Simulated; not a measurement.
All numbers below come from DFT PBE, scalar-relativistic, plane waves, PAW. All cells share a 420 eV cutoff and Γ-centred k meshes spaced at most about 0.3 Å⁻¹ (about 0.25 or finer for metals, 2π included). No spin polarisation in the final relaxations.

Temperature and zero-point effects are left out.

Compare these two cells of AlIn₅N₆, each relaxed at this level.

A.

```xyz
12
Lattice="3.2775 0.0000 0.0000 0.0000 3.2775 0.0000 0.0000 0.0000 13.8374" Properties=species:S:1:pos:R:3 pbc="T T T"
Al    0.0000    0.0000    6.9187
In    0.0000    0.0000   11.4423
In    1.6388    1.6388    9.0912
In    1.6388    1.6388    4.7462
In    0.0000    0.0000    2.3951
In    1.6388    1.6388    0.0000
N     0.0000    0.0000    0.0000
N     1.6388    1.6388   11.4598
N     0.0000    0.0000    8.9933
N     1.6388    1.6388    6.9187
N     0.0000    0.0000    4.8441
N     1.6388    1.6388    2.3776
```

B.

```xyz
12
Lattice="3.2543 0.0000 0.0000 -1.6271 2.8183 0.0000 0.0000 0.0000 16.0439" Properties=species:S:1:pos:R:3 pbc="T T T"
Al    0.0000    0.0000    0.0000
In    1.6271    0.9394   10.7705
In    0.0000    0.0000    8.0219
In    0.0000    1.8789    5.2734
In    1.6271    0.9394    2.5229
In    0.0000    1.8789   13.5210
N     0.0000    0.0000   12.1471
N     0.0000    1.8789    9.3970
N     1.6271    0.9394    6.6468
N     0.0000    0.0000    3.8968
N     0.0000    1.8789    1.0951
N     1.6271    0.9394   14.9488
```

Question: Which would you expect to be lower, and how large is the difference?

Answer: B is lower, by 19 meV/atom. A has Al and In ordered on rock salt sites, space group P4/mmm (No. 123), 12.4 Å³/atom and no gap on its mesh; B has Al and In ordered on rock salt sites, space group P-3m1 (No. 164), 12.3 Å³/atom and a gap of 0.27 eV. Counting N atoms around Al and In (those within 1.25 times the shortest such distance or 1.15 times the sum of covalent radii; a plus sign parts nearer from farther groups), A has Al 2+4, In 6 and B has Al 6, In 6. Even the lower one lies +0.16 eV/atom against the reference forms of the elements (uncorrected), so neither is stable at this level. In A, Al has 2 N at 2.07 Å and 4 N at 2.32 Å; around In on a site of symmetry 4mm lie 6 N at 2.32–2.45 Å; around N on a site of symmetry 4/mmm lie 6 In at 2.32–2.40 Å; 5 more sites not described. In B, around Al lie 6 N at 2.17 Å; In on a site of symmetry 3m has 6 N at 2.33 Å; around N on its first site lie 6 In at 2.33 Å; 4 more sites not described. Both come from invented guesses.

Kohn–Sham gaps at this level usually fall short of measured ones. The zero gap of P4/mmm may come from the functional, which often closes small gaps. Cells relaxed within their symmetry can be saddle points.

Run times: of two of the runs behind this (PBE cell relaxation; inputs of 12 atoms), the shorter needed 2.2 min of wall time and the longer 5.1 min, on one thread of Arm Neoverse V1. Launch command: `dft run input.yaml --threads 1 --pin off --max-ram 2560MiB --backend cpu --events-out ev --progress --plain --runs-dir out`. The hosts were shared, and the program was a development build.
